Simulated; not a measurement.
## GeCl2: phonons across the zone

The calculation used DFT PBE+D3(BJ), scalar-relativistic, plane waves, PAW. Settings: 420 eV plane-wave cutoff, Γ-centred 6×4×2 mesh, fixed occupations. No spin polarisation. Phonons by linear response, acoustic sum rule imposed.

The cell, relaxed at this level:
```
Ge Cl
1.0
     3.97646   -0.00069   -0.01668
     0.09769    7.18739   -0.01253
    -0.01673    0.08181   11.63363
Ge Cl
4 8
Direct
  0.44486 0.51318 0.25600
  0.03160 0.98756 0.24355
  0.04551 0.98608 0.74465
  0.55478 0.51405 0.75561
  0.45575 0.12555 0.12226
  0.00605 0.71024 0.12541
  0.01918 0.37517 0.37707
  0.47068 0.79058 0.37416
  0.99361 0.37648 0.87635
  0.50219 0.78637 0.87500
  0.47960 0.12217 0.62429
  0.99619 0.71258 0.62564
```

It was reached by relaxing an invented guess, and it needn't be the stable form of this composition. The q mesh is coarse, so values between its points are rough. Modes under 40 cm⁻¹ are poorly fixed.

Force constants from linear response on a 2×1×1 q mesh.

Question: Is the structure dynamically stable on this mesh?

Answer: No: at q = (-0.500, 0.000, 0.000) a mode is imaginary, 45i cm⁻¹.

Question: Give the frequencies (cm⁻¹; i marks imaginary ones) at the irreducible q points, in fractions of the reciprocal vectors, the Γ row without the LO field.

Answer:
| q | star | frequencies |
| --- | --- | --- |
| 0.000 0.000 0.000 | 1 | 0 0 0 19 23 41 42 46 56 59 62 77 84 88 94 99 101 106 114 121 125 131 133 136 137 142 174 186 197 202 225 230 244 253 273 290 |
| -0.500 0.000 0.000 | 1 | 45i 27i 24i 43 52 59 59 63 68 80 81 91 91 96 101 102 104 106 107 119 131 133 136 141 153 154 157 158 216 222 227 232 252 256 260 267 |

Run time: the PBE+D3(BJ) phonon run behind this took 49 min of wall time on 4 threads of Arm Neoverse V1, with a peak memory of 5.7 GiB. The command was `dft run input.yaml --threads 4 --pin off --max-ram 8192MiB --backend cpu --events-out ev --progress --plain --runs-dir out`. The host was shared, and the program was a development build.
